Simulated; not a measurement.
Mg started on a Si site next to a Si vacancy in zincblende SiC, 63 atoms, charge 0

Computed with DFT, PBEsol, PAW, plane waves.

Command:

```sh
dft run in.yaml --threads 8 --pin off --max-ram 13300MiB --runs-dir r --events-out ev --progress --plain
```

The input less its lattice and atoms:

```yaml
crystal:
  symmetry: { detect: false }
kpoints:
  mp_grid: { grid: [1, 1, 1], shift: [0.25, 0.25, 0.25] }
hamiltonian:
  xc: pbesol
scf:
  occupations: { method: fermi_dirac, width: 0.01 }
relax:
  f_tol: 0.03
  max_steps: 80
  escape_saddle: false
  adjacent_minimum: "off"
output:
  forces: true
  eigenvalues: true
  populations: true
```

Start:

```
Si Mg C
1.0
     8.71371    0.00000    0.00000
     0.00000    8.71371    0.00000
     0.00000    0.00000    8.71371
Si Mg C
30 1 32
Direct
  0.99665 0.99794 0.99773
  0.99671 0.99701 0.49948
  0.00246 0.50127 0.00101
  0.00195 0.49885 0.50348
  0.49959 0.00026 0.99929
  0.50096 0.00109 0.49859
  0.49761 0.49966 0.99899
  0.24950 0.25160 0.00354
  0.24998 0.74890 0.99660
  0.24579 0.75390 0.50037
  0.74775 0.24829 0.99804
  0.74917 0.25103 0.50063
  0.74924 0.75019 0.99985
  0.75122 0.75327 0.49811
  0.24880 0.00048 0.24671
  0.24642 0.00296 0.75051
  0.25123 0.50015 0.25093
  0.25059 0.49733 0.74962
  0.75309 0.99939 0.25119
  0.75226 0.00081 0.74792
  0.75085 0.49835 0.25157
  0.74832 0.50331 0.75320
  0.00016 0.24457 0.24531
  0.00097 0.24931 0.74927
  0.99920 0.74889 0.25177
  0.99979 0.74578 0.74678
  0.50718 0.24966 0.25145
  0.49987 0.25196 0.75363
  0.50282 0.75103 0.25051
  0.49694 0.74926 0.74834
  0.49711 0.50136 0.50033
  0.12030 0.12421 0.12473
  0.12217 0.12416 0.62569
  0.12689 0.62607 0.12444
  0.11859 0.62334 0.62152
  0.62531 0.12251 0.12651
  0.62774 0.12312 0.62343
  0.62476 0.62253 0.12772
  0.62791 0.62391 0.62206
  0.37469 0.37351 0.12253
  0.37655 0.37418 0.62410
  0.37782 0.87358 0.12543
  0.37100 0.87723 0.62397
  0.87603 0.37456 0.12737
  0.87884 0.37422 0.62367
  0.87240 0.87542 0.12379
  0.87227 0.87481 0.62764
  0.37264 0.12464 0.37318
  0.37603 0.12402 0.87730
  0.37625 0.62536 0.37687
  0.37344 0.62725 0.87948
  0.87313 0.12569 0.37212
  0.87677 0.12242 0.87616
  0.87671 0.62396 0.37454
  0.87682 0.62831 0.87284
  0.12359 0.37602 0.37505
  0.12484 0.37693 0.87819
  0.12689 0.87856 0.37173
  0.12185 0.87673 0.87694
  0.62427 0.37639 0.37582
  0.62497 0.37278 0.87707
  0.62344 0.87139 0.37293
  0.62411 0.87578 0.87652
```

Steps:

| step | energy less the first (eV) | largest force component (eV/Å) |
| --- | --- | --- |
| start | 0.000 | 3.526 |
| 1 | -2.346 | 1.857 |
| 2 | -3.057 | 0.657 |
| 3 | -3.105 | 0.585 |
| 4 | -3.197 | 0.080 |
| 5 | -3.198 | 0.025 |

A structure on the way, about -3.10 eV from the start:

```
Si Mg C
1.0
     8.71371    0.00000    0.00000
     0.00000    8.71371    0.00000
     0.00000    0.00000    8.71371
Si Mg C
30 1 32
Direct
  0.99921 0.99916 0.99939
  0.00250 0.00270 0.49911
  0.99619 0.50105 0.00106
  0.99976 0.50135 0.50312
  0.50071 0.99636 0.00107
  0.50104 0.99989 0.50305
  0.50102 0.50144 0.99837
  0.24853 0.24886 0.99878
  0.25032 0.74927 0.99956
  0.24892 0.75157 0.49869
  0.74951 0.25030 0.99943
  0.75085 0.24964 0.49835
  0.75069 0.74994 0.00010
  0.74871 0.74990 0.50430
  0.24743 0.99691 0.24756
  0.25420 0.00044 0.75121
  0.24931 0.50442 0.24482
  0.24426 0.50032 0.75363
  0.75066 0.99923 0.25143
  0.75140 0.99846 0.74949
  0.74958 0.49850 0.25081
  0.74849 0.50139 0.75146
  0.99694 0.24743 0.24766
  0.00032 0.25403 0.75154
  0.99955 0.75086 0.25172
  0.99798 0.75042 0.74919
  0.50473 0.24939 0.24409
  0.50068 0.24396 0.75541
  0.49877 0.75083 0.25024
  0.50079 0.74813 0.74988
  0.49648 0.49769 0.49560
  0.12413 0.12446 0.12421
  0.11915 0.11939 0.63805
  0.11948 0.62826 0.12153
  0.12459 0.62652 0.62549
  0.62868 0.11931 0.12121
  0.62663 0.12498 0.62581
  0.62506 0.62558 0.12604
  0.63500 0.63444 0.63796
  0.37511 0.37550 0.12239
  0.36938 0.36839 0.65118
  0.37574 0.87378 0.12263
  0.37537 0.87481 0.62542
  0.87358 0.37579 0.12325
  0.87467 0.37566 0.62560
  0.87502 0.87509 0.12545
  0.87703 0.87728 0.62411
  0.39051 0.10983 0.35752
  0.37663 0.12074 0.88021
  0.36091 0.63828 0.36120
  0.37493 0.62557 0.87565
  0.87655 0.12372 0.37622
  0.87482 0.12386 0.87554
  0.87346 0.62652 0.37517
  0.87525 0.62573 0.87595
  0.10964 0.39041 0.35821
  0.12097 0.37716 0.87983
  0.12361 0.87720 0.37634
  0.12387 0.87448 0.87522
  0.63697 0.36089 0.36145
  0.62554 0.37519 0.87614
  0.62598 0.87401 0.37505
  0.62541 0.87483 0.87593
```

End:

```
Si Mg C
1.0
     8.71371    0.00000    0.00000
     0.00000    8.71371    0.00000
     0.00000    0.00000    8.71371
Si Mg C
30 1 32
Cartesian
  8.7122 8.7133 8.7101
  0.0200 0.0211 4.3541
  8.6943 4.3648 0.0082
  8.7114 4.3590 4.3878
  4.3636 8.6954 0.0082
  4.3578 8.7126 4.3877
  4.3560 4.3572 8.7025
  2.1763 2.1775 0.0053
  2.1848 6.5316 8.7048
  2.1725 6.5447 4.3458
  6.5305 2.1859 8.7050
  6.5436 2.1736 4.3460
  6.5328 6.5340 8.7114
  6.5296 6.5307 4.3862
  2.1582 8.7004 2.1635
  2.2144 0.0066 6.5433
  2.2029 4.3837 2.1664
  2.1181 4.3449 6.5647
  6.5429 0.0003 2.1851
  6.5381 8.7036 6.5318
  6.5383 4.3427 2.1694
  6.5240 4.3671 6.5339
  8.6994 2.1593 2.1636
  0.0054 2.2155 6.5433
  8.7130 6.5441 2.1850
  8.7024 6.5392 6.5318
  4.3821 2.2043 2.1664
  4.3439 2.1195 6.5651
  4.3414 6.5393 2.1695
  4.3660 6.5250 6.5336
  4.2944 4.2956 4.3108
  1.0860 1.0872 1.0834
  1.0332 1.0343 5.5571
  1.0625 5.4652 1.0691
  1.0846 5.4574 5.4537
  5.4641 1.0637 1.0693
  5.4561 1.0859 5.4537
  5.4455 5.4467 1.0858
  5.5250 5.5258 5.5439
  3.2723 3.2737 1.0839
  3.1954 3.1965 5.6662
  3.2705 7.6255 1.0643
  3.2694 7.6233 5.4533
  7.6244 3.2716 1.0645
  7.6222 3.2705 5.4533
  7.6250 7.6262 1.0880
  7.6396 7.6407 5.4429
  3.3957 0.9639 3.1314
  3.2739 1.0576 7.6702
  3.1568 5.5726 3.1558
  3.2662 5.4424 7.6192
  7.6440 1.0773 3.2743
  7.6202 1.0833 7.6266
  7.6188 5.4549 3.2581
  7.6281 5.4478 7.6335
  0.9628 3.3969 3.1317
  1.0564 3.2750 7.6702
  1.0762 7.6453 3.2742
  1.0822 7.6214 7.6265
  5.5717 3.1578 3.1556
  5.4414 3.2674 7.6195
  5.4537 7.6198 3.2583
  5.4466 7.6291 7.6333
```

The calculation finished and met its thresholds.

Time: 16 s of wall time on a shared host.

How much energy did the relaxation gain, and which atom moved most?

3.20 eV in 5 steps, from a start with small random displacements; atom 41 (C) moved 0.25 Å, the median atom 0.04 Å (drift of the whole cell removed).

The run had no spin, and a state with a moment may lie lower. The one k point has no symmetry partners, which can distort the end along one axis.

Hardware: 8 threads of Intel Xeon 6975P-C. The machine was shared with other jobs. The program was a development build.
